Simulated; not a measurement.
# Structure search for Ta4In3

The calculation used DFT PBE, scalar-relativistic, plane waves, PAW. Settings: cutoff 420 eV, Γ-centred meshes spaced at most about 0.3 Å⁻¹, and about 0.25 Å⁻¹ or finer for metals (2π included), Gaussian smearing. No spin polarisation.

Formation energies are uncorrected and refer to the elements' standard structures at the same level.

Temperature and zero-point effects are left out. Only the structures computed here compete, so a lower one can exist. For metals, differences of a few meV/atom aren't resolved. These runs have no spin–orbit coupling, which can matter for Ta.

Invented guesses were relaxed alike, and ends that match in structure were merged. ΔE counts from the first row. Coordination counts all near atoms (those within 1.25 times the shortest distance at each site; a plus sign parts nearer from farther groups; a slash parts the counts of unlike sites). The ends were matched against large subsets of the Crystallography Open Database and the Materials Project, so a missing match doesn't prove that a structure is unreported.

```csv
#,reached from,type and space group,atoms,Å³/atom,coordination,ΔE (meV/atom),gap on mesh (eV),in databases
1,a cell proposed by chemical analogy,Fmmm (No. 69),7,21.1,"Ta 12/8+6, In 4+6/6+6",0,0.00,no match
2,a cell proposed by chemical analogy,I4/mmm (No. 139),7,21.8,"Ta 13/8+5, In 12/13",8,0.00,no match
3,a cell proposed by chemical analogy,P6/mmm (No. 191),7,19.5,"Ta 1+1+6/15, In 4+8",267,0.00,no match
```

The lowest: Space group Fmmm (No. 69), orthorhombic, a = 3.401 Å, b = 4.893 Å, c = 35.565 Å. Around Ta on its first site lie 2 Ta at 2.79 Å, 4 Ta at 2.98 Å, 2 In at 3.03 Å, 4 Ta at 3.29–3.40 Å and 2 In at 3.51 Å; Ta on its second site is surrounded by 8 Ta at 2.79–2.98 Å and 6 Ta at 3.29–3.40 Å; around In on a site of symmetry mmm lie 4 In at 2.98 Å, 6 In at 3.40–3.48 Å and 4 In at 3.90 Å; around In on a site of symmetry mm2 lie 4 In at 2.98 Å, 2 Ta at 3.03 Å, 4 In at 3.40–3.48 Å, 2 Ta at 3.51 Å and 2 In at 3.90 Å. Its energy over the elements is +0.14 eV/atom. A positive value: parting into the elements would lower its energy. An observed structure of this formula, if there is one, may be missing.

```
Ta In
1.0
     0.00000    2.44631   17.78258
     1.70043    0.00000   17.78258
     1.70043    2.44631    0.00000
Ta In
4 3
Cartesian
  1.7004 2.4463 5.5441
  1.7004 2.4463 30.0210
  1.7004 2.4463 10.0322
  1.7004 2.4463 25.5330
  0.0000 0.0000 0.0000
  1.7004 2.4463 20.8152
  1.7004 2.4463 14.7500
```

The second: Space group I4/mmm (No. 139), tetragonal, a = 3.265 Å, c = 28.671 Å. Ta on its first site is surrounded by 4 Ta at 2.85 Å, 4 In at 3.05 Å and 5 Ta at 3.26–3.29 Å; around Ta on its second site lie 8 Ta at 2.82–2.85 Å, 5 Ta at 3.26–3.29 Å and 1 In at 3.66 Å; around In on a site of symmetry 4mm lie 4 Ta at 3.05 Å, 4 In at 3.26 Å, 4 In at 3.55 Å and 1 Ta at 3.66 Å; In on a site of symmetry 4/mmm has 4 In at 3.26 Å and 8 In at 3.55 Å. Counting all near atoms, the first has Ta 12/8+6, In 4+6/6+6 and the second has Ta 13/8+5, In 12/13. Cells relaxed within their symmetry can be saddle points. Some types were kept out of the candidates beforehand, so the set may lack a known form.
